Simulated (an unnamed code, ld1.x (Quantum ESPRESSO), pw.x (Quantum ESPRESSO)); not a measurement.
**From atom to crystal: TM potential for Pd**

Pd, norm-conserving Troullier–Martins (Kleinman–Bylander form), made with ld1.x (Quantum ESPRESSO) 7.5 (PBE, scalar-relativistic). Core [Kr], reference 4d10 5s0 5p0. Waves: 5p (bound, empty): rc 3.46 bohr; 4d (bound): rc 1.32 bohr; 5s (bound, empty): rc 2.26 bohr. Local part: the s channel. Core correction: none.

Atomic tests: cutoffs needed: 70 Ry and 90 Ry (the cutoffs (Ry, on a coarse ladder) from which the occupation-weighted sum of valence levels, in a spherical-Bessel basis at the reference potential, stays within 10 and 1 mRy of its value at 400 Ry); ghost test: no extra level below or beside the all-electron valence levels (p, d, s, f tested) (spherical-Bessel basis up to 400 Ry, 20 bohr box); largest excitation error: -2176 meV (all-electron minus pseudo) for 4d6 5s0 5p0, out of 7 test configurations.

Crystal test: diamond Pd in pw.x 7.5, no spin, 8³ k-points, Fermi–Dirac smearing 0.01 Ry, cutoffs 110/440 Ry. The lattice is a test structure that the element need not adopt, and mesh and smearing are coarse.

pw.x input:

```
&control
  calculation='scf', prefix='x', pseudo_dir='./', outdir='./tmp', tstress=.true., disk_io='none'
/
&system
  ibrav=0, nat=2, ntyp=1, ecutwfc=110, ecutrho=440, nbnd=18,
  occupations='smearing', smearing='fd', degauss=0.01
/
&electrons
  conv_thr=1e-09, mixing_beta=0.4, electron_maxstep=70
/
ATOMIC_SPECIES
Pd 1.0 Pd.UPF
CELL_PARAMETERS angstrom
  0.00000000 2.90419528 2.90419528
  2.90419528 0.00000000 2.90419528
  2.90419528 2.90419528 0.00000000
ATOMIC_POSITIONS crystal
Pd 0.0000 0.0000 0.0000
Pd 0.2500 0.2500 0.2500
K_POINTS automatic
8 8 8 0 0 0
```

```bash
pw.x < Pd.scf.in > Pd.scf.out
```

Question: How does the run end?

Answer: It converges; the pressure is 3.89 GPa against 0.14 GPa from all-electron LAPW. The largest radius (3.46 bohr) exceeds half the bond length (2.38 bohr), so the spheres overlap, which is one possible source of error among others. This is a poor potential for the solid. The log shows:

```
     number of k points=    29  Fermi-Dirac smearing, width (Ry)=  0.0100
     iteration #  1     ecut=   110.00 Ry     beta= 0.40
     total energy              =    -116.34463389 Ry
     estimated scf accuracy    <       0.73324962 Ry
     iteration #  2     ecut=   110.00 Ry     beta= 0.40
     total energy              =    -116.52338973 Ry
     estimated scf accuracy    <       0.05986637 Ry
     iteration #  3     ecut=   110.00 Ry     beta= 0.40
     total energy              =    -116.53356353 Ry
     estimated scf accuracy    <       0.00095206 Ry
     iteration #  4     ecut=   110.00 Ry     beta= 0.40
     total energy              =    -116.53372506 Ry
     estimated scf accuracy    <       0.00044231 Ry
     iteration #  5     ecut=   110.00 Ry     beta= 0.40
     total energy              =    -116.53378486 Ry
     estimated scf accuracy    <       0.00000364 Ry
     iteration #  6     ecut=   110.00 Ry     beta= 0.40
     total energy              =    -116.53378591 Ry
     estimated scf accuracy    <       0.00000014 Ry
     iteration #  7     ecut=   110.00 Ry     beta= 0.40
     total energy              =    -116.53378588 Ry
     estimated scf accuracy    <       0.00000011 Ry
     iteration #  8     ecut=   110.00 Ry     beta= 0.40
     total energy              =    -116.53378591 Ry
     estimated scf accuracy    <       0.00000002 Ry
     iteration #  9     ecut=   110.00 Ry     beta= 0.40
     the Fermi energy is     6.6642 ev
!    total energy              =    -116.53378591 Ry
     estimated scf accuracy    <          7.8E-11 Ry
     smearing contrib. (-TS)   =      -0.02004973 Ry
     The total energy is F=E-TS. E is the sum of the following terms:
     one-electron contribution =     -29.41402959 Ry
     hartree contribution      =      30.76312094 Ry
     xc contribution           =     -19.70927757 Ry
     ewald contribution        =     -98.15354995 Ry
     convergence has been achieved in   9 iterations
          total   stress  (Ry/bohr**3)                   (kbar)     P=       38.94
     Message from routine punch:
     Nothing written, as per user request (disk_io='none')
```

One of the runs behind this took 1.1 s of wall time on one thread of Arm Neoverse V2. The machine was shared, so the time is rough.
